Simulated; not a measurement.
Method: DFT PBE, scalar-relativistic, plane waves, PAW. All cells share a 420 eV cutoff and Γ-centred k meshes spaced at most about 0.3 Å⁻¹ (2π included). No spin polarisation.

Each guess is relaxed in cell and atoms at zero pressure, on a coarse mesh first where it starts far from rest and then on a converged one. The steps can't lower the symmetry of the start, but it can rise. Energies are static (0 K, no zero-point motion).

Two unrelaxed guesses for InGaN₂:

A.

```cif
data_structure
_symmetry_space_group_name_H-M 'P-4m2'
_symmetry_Int_Tables_number 115
_cell_length_a 3.5752
_cell_length_b 3.5752
_cell_length_c 5.0561
_cell_angle_alpha 90.000
_cell_angle_beta 90.000
_cell_angle_gamma 90.000
_cell_volume 64.63
loop_
_atom_site_label
_atom_site_type_symbol
_atom_site_symmetry_multiplicity
_atom_site_Wyckoff_symbol
_atom_site_fract_x
_atom_site_fract_y
_atom_site_fract_z
_atom_site_occupancy
In1 In 1 c 0.50000 0.50000 0.50000 1
Ga1 Ga 1 a 0.00000 0.00000 0.00000 1
N1 N 2 g 0.00000 0.50000 0.75000 1
```

B.

```cif
data_structure
_symmetry_space_group_name_H-M 'R-3m:H'
_symmetry_Int_Tables_number 166
_cell_length_a 3.5752
_cell_length_b 3.5752
_cell_length_c 17.5148
_cell_angle_alpha 90.000
_cell_angle_beta 90.000
_cell_angle_gamma 120.000
_cell_volume 193.88
loop_
_atom_site_label
_atom_site_type_symbol
_atom_site_symmetry_multiplicity
_atom_site_Wyckoff_symbol
_atom_site_fract_x
_atom_site_fract_y
_atom_site_fract_z
_atom_site_occupancy
In1 In 3 b 0.33333 0.66667 0.16667 1
Ga1 Ga 3 a 0.00000 0.00000 0.00000 1
N1 N 6 c 0.00000 0.00000 0.25000 1
```

Question: Do they relax into the same structure? If not, which is lower?

Answer: No. A ends lower, by 0.35 eV/atom. A: P-4m2 at 16.2 Å³/atom → P-4m2 at 13.8 Å³/atom; B: R-3m at 16.2 Å³/atom → R-3m at 11.4 Å³/atom. Counting N atoms around Ga and In (those within 1.25 times the shortest such distance or 1.15 times the sum of covalent radii), the end of A has In 4, Ga 4 and the end of B has In 6, Ga 6. End of A. Conventional cell: a = 3.377 Å, c = 4.839 Å. Around In lie 4 N at 2.16 Å; Ga is surrounded by 4 N at 2.00 Å; N is surrounded by 2 Ga at 2.00 Å and 2 In at 2.16 Å. End of B. Conventional cell: a = 3.175 Å, c = 15.627 Å. Around In lie 6 N at 2.32 Å; Ga has 6 N at 2.18 Å; around N lie 3 Ga at 2.18 Å and 3 In at 2.32 Å.

Cells without such a test can be saddle points. Shaken at random and relaxed again, the end of A came back. Neither end is the lowest form computed: that has the chalcopyrite type, space group I-42d (No. 122) and lies 25 meV/atom below the better end. Some candidate types were left out of the draw beforehand, so a known form may be missing.
